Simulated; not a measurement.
Method: DFT PBE, scalar-relativistic, plane waves, PAW. All cells share a 420 eV cutoff and Γ-centred k meshes spaced about 0.3 Å⁻¹ or finer (0.25 for metals, 2π included). No spin polarisation.

All energies are static (0 K, no zero-point motion).

Two forms of RbBr were relaxed alike.

A.

```
Rb Br
1.0
     2.43006   -4.19104    0.00000
     2.43006    4.19104    0.00000
     0.00000    0.00000    8.49498
Rb Br
2 2
Cartesian
  2.4301 0.0000 4.2475
  2.4301 0.0000 0.0000
  2.4301 -2.8033 6.3712
  2.4301 2.8033 2.1237
```

B.

```
Rb Br
1.0
     4.19547    0.00000    0.00000
     0.00000    4.19547    0.00000
     0.00000    0.00000    4.19547
Rb Br
1 1
Direct
  0.00000 0.00000 0.00000
  0.50000 0.50000 0.50000
```

Question: Which is lower in energy, and by how much?

Answer: A is lower, by 30 meV/atom. A has space group Cmcm (No. 63), 43.3 Å³/atom and a gap of 4.14 eV on its mesh; B has the caesium chloride type, space group Pm-3m (No. 221), 36.9 Å³/atom and a gap of 3.92 eV. Counting Br atoms around Rb (those within 1.25 times the shortest such distance or 1.15 times the sum of covalent radii), A has Rb 6 and B has Rb 8. The lower one is the more open, so pressure narrows the difference. In A, around Rb lie 6 Br at 3.51–3.52 Å; Br has 6 Rb at 3.51–3.52 Å. In B, Rb has 8 Br at 3.63 Å and 6 Rb at 4.20 Å; Br is surrounded by 8 Rb at 3.63 Å and 6 Br at 4.20 Å. Both come from trial cells of a structure search, whose lowest cell (rock salt type, Fm-3m, 43.2 Å³/atom) lies 25 meV/atom below the lower of the two. The part of the Crystallography Open Database at hand lists RbBr in space group No. 225, which no cell shown has.

Kohn–Sham gaps at this level usually fall short of measured ones. With atoms moved at random, A came back. B had no clear such test and can be a saddle point. Some types were kept out of the candidates beforehand, so the set may lack a known form.

Timing: 3 of the runs behind this (PBE cell relaxation; inputs of 2 to 8 atoms) needed 9.3 s to 14 min of wall time each, on one thread of Arm Neoverse N1. Launch command: `dft run input.yaml --threads 1 --pin off --max-ram 2560MiB --backend cpu --events-out ev --progress --plain --runs-dir out`. The hosts were shared with other jobs. The program was a development build.
